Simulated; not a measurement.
**A free layer of ZrSeS**

The task here is to estimate one member of a computed series from the others.

Method: DFT PBE+D3(BJ), scalar-relativistic, plane waves, PAW.

**Starting point**

Symmetry: P3m1, No. 156, trigonal system. The conventional cell has a = 3.603 Å, b = 3.603 Å, c = 32.000 Å, α = 90.00°, β = 90.00°, γ = 120.00°. Zr (site symmetry 3m) is surrounded by 3 S at 2.57 Å and 3 Se at 2.72 Å. Around S (site symmetry 3m) lie 3 Zr at 2.57 Å. Se (site symmetry 3m) has 3 Zr at 2.72 Å as nearest neighbours.

Structure file:

```
CELL_PARAMETERS angstrom
3.60337 0.00000 0.00000
-1.80168 3.12061 0.00000
0.00000 0.00000 32.00000
ATOMIC_POSITIONS crystal
Zr 0.00000 0.00000 0.50259
S 0.33333 0.66667 0.54968
Se 0.33333 0.66667 0.44773
```

The sheet was relaxed beforehand at this level: -10559.6648 eV a cell, gap on the mesh 0.92 eV, ionisation potential 6.48 eV (top face), 6.55 eV (bottom face), electron affinity 5.56 eV (top face), 5.64 eV (bottom face).

Set-up of the first run:

input.yaml

```yaml
crystal:
  lattice:
    - [3.6754328809, 0.0, 0.0]
    - [-1.8377164405, 3.1206061223, 0.0]
    - [0.0, 0.0, 32.0]
  atoms:
    - { symbol: Zr, position: [0.0, 0.0, 0.5025893316] }
    - { symbol: S, position: [0.3333333333, 0.6666666667, 0.549681871] }
    - { symbol: Se, position: [0.3333333333, 0.6666666667, 0.4477287973] }
  periodic: [true, true, false]
basis:
  ecutwfc: 420
kpoints:
  mp_grid: { grid: [9, 9, 1] }
  band_path:
    path:
      - [0, 0, 0]
      - [0.5, 0, 0]
      - [0.333333333333, 0.333333333333, 0]
      - [0, 0, 0]
    npoints: 8
hamiltonian:
  xc: pbe
  dispersion: d3bj
scf:
  occupations: { method: gaussian, width: 0.02 }
output:
  forces: true
  stress: true
  eigenvalues: true
relax:
  adjacent_minimum: "off"
  f_tol: 0.01
  max_steps: 40
```

Steps of the session up to this table: Strain along x, y held: +2 %; -2 % Strain along x, y held; Strain along x, y held: +5 %.

One table of the session follows, with a row left open; its other results are not shown here.

It belongs to the step «Response to strain along x, y held». 

```
strain (%)  energy (meV/cell)  thickness (Å)
        -2               11.4          3.282
         0                0.0          3.262
        +2                  ?              ?
        +5               64.3          3.214
```

Q: Estimate the row for strain (%) = +2 from the others.

Worked estimate for «energy (meV/cell)». A straight line through the neighbours (0, 0.0) and (5, 64.3) gives 0.0 + (64.3 − 0.0) × (2 − 0) / (5 − 0) = 25.7; a parabola fitted to 3 rows on both sides gives 9.8.

The run gave: energy (meV/cell): 10.9; thickness (Å): 3.243. In «energy (meV/cell)» the line misses by +14.8 and the parabola by -1.1.

To keep in mind: Warnings in the runs' records: stress scf threshold loose.

Wall time of the runs with 3 atoms in the input, where recorded: PBE+D3(BJ) single point (4 runs), 21 to 22 s each; PBE+D3(BJ) cell relaxation, 52 s; PBE+D3(BJ) relaxation (3 runs), 1.7 to 2 min each. They ran on one thread (processor not recorded). Each time covers all that its run computed. The program was a development build.
